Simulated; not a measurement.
All numbers below come from DFT PBE, scalar-relativistic, plane waves, PAW. All cells share a 420 eV cutoff and Γ-centred k meshes spaced at most about 0.3 Å⁻¹ (2π included). No spin polarisation in the final relaxations.

Temperature and zero-point effects are left out.

Compare these two cells of Cd₅HgS₆, each relaxed at this level.

A.

```cif
data_structure
_symmetry_space_group_name_H-M 'P3m1'
_symmetry_Int_Tables_number 156
_cell_length_a 4.2048
_cell_length_b 4.2048
_cell_length_c 20.5213
_cell_angle_alpha 90.000
_cell_angle_beta 90.000
_cell_angle_gamma 120.000
_cell_volume 314.22
loop_
_atom_site_label
_atom_site_type_symbol
_atom_site_symmetry_multiplicity
_atom_site_Wyckoff_symbol
_atom_site_fract_x
_atom_site_fract_y
_atom_site_fract_z
_atom_site_occupancy
Cd1 Cd 1 b 0.33333 0.66667 0.99908 1
Cd2 Cd 1 b 0.33333 0.66667 0.66683 1
Cd3 Cd 1 c 0.66667 0.33333 0.16508 1
Cd4 Cd 1 c 0.66667 0.33333 0.50060 1
Cd5 Cd 1 c 0.66667 0.33333 0.83295 1
Hg1 Hg 1 b 0.33333 0.66667 0.33372 1
S1 S 1 b 0.33333 0.66667 0.12444 1
S2 S 1 b 0.33333 0.66667 0.46016 1
S3 S 1 b 0.33333 0.66667 0.79220 1
S4 S 1 c 0.66667 0.33333 0.29059 1
S5 S 1 c 0.66667 0.33333 0.62605 1
S6 S 1 c 0.66667 0.33333 0.95830 1
```

B.

```cif
data_structure
_symmetry_space_group_name_H-M 'P-4m2'
_symmetry_Int_Tables_number 115
_cell_length_a 4.2019
_cell_length_b 4.2019
_cell_length_c 17.7810
_cell_angle_alpha 90.000
_cell_angle_beta 90.000
_cell_angle_gamma 90.000
_cell_volume 313.94
loop_
_atom_site_label
_atom_site_type_symbol
_atom_site_symmetry_multiplicity
_atom_site_Wyckoff_symbol
_atom_site_fract_x
_atom_site_fract_y
_atom_site_fract_z
_atom_site_occupancy
Cd1 Cd 2 e 0.00000 0.00000 0.83401 1
Cd2 Cd 1 b 0.50000 0.50000 0.00000 1
Cd3 Cd 2 f 0.50000 0.50000 0.33202 1
Hg1 Hg 1 d 0.00000 0.00000 0.50000 1
S1 S 2 g 0.50000 0.00000 0.08299 1
S2 S 2 g 0.00000 0.50000 0.24899 1
S3 S 2 g 0.50000 0.00000 0.41477 1
```

Question: Which would you expect to be lower, and how large is the difference?

Answer: They are level within the accuracy (under 1 meV/atom apart). A has Cd and Hg ordered on wurtzite sites, space group P3m1 (No. 156), 26.2 Å³/atom and a gap of 0.63 eV on its mesh; B has Cd and Hg ordered on zinc blende sites, space group P-4m2 (No. 115), 26.2 Å³/atom and a gap of 0.71 eV. In A, Cd on its first site is surrounded by 4 S at 2.57 Å; Hg has 4 S at 2.58–2.59 Å; S on its first site is surrounded by 4 Cd at 2.57 Å; 9 more sites not described. In B, around Cd on a site of symmetry 2mm lie 4 S at 2.57 Å; Hg is surrounded by 4 S at 2.59 Å; around S on its first site lie 4 Cd at 2.57 Å; 4 more sites not described. Both come from invented guesses.

These runs have no spin–orbit coupling, which can matter for Hg. Kohn–Sham gaps at this level usually fall short of measured ones. The missing spin–orbit coupling can work the other way here. With atoms moved at random, P3m1 came back. Other cells relaxed within their symmetry can be saddle points.

The near-degeneracy fits two structures that share tetrahedral bonding and differ mainly in how the tetrahedra are stacked. With the nearest shell and the volume almost unchanged, only weaker interactions between more distant atoms remain to separate them, so the energies support no preference for either stacking. Hg fits the Cd sublattice with little strain: its bonds to S are only slightly longer than the listed Cd–S bonds, because relativistic contraction of the Hg 6s shell largely offsets the extra shell.

The smaller gap in the wurtzite-based cell runs against the usual order for CdS, where wurtzite has the slightly wider gap. Stacking alone therefore probably doesn't set the difference. The Hg layers also have different orientations and in-plane densities, and the polar P3m1 cell allows an internal field that the P-4m2 cell forbids by symmetry. Either could lower the gap by shifting the Hg- and Cd-s-derived conduction edge relative to the S-p valence edge. Comparing these two orderings doesn't show whether the mixed sulfide resists separation into CdS and HgS.

Of two of the runs behind this (PBE cell relaxation; inputs of 12 atoms), the shorter took 4.5 min of wall time and the longer 6.4 min, on one thread of Intel Xeon at 2.5 GHz (Skylake/Cascade Lake). Launch command: `dft run input.yaml --threads 1 --pin off --max-ram 2560MiB --backend cpu --events-out ev --progress --plain --runs-dir out`. The hosts were shared, and the program was a development build.
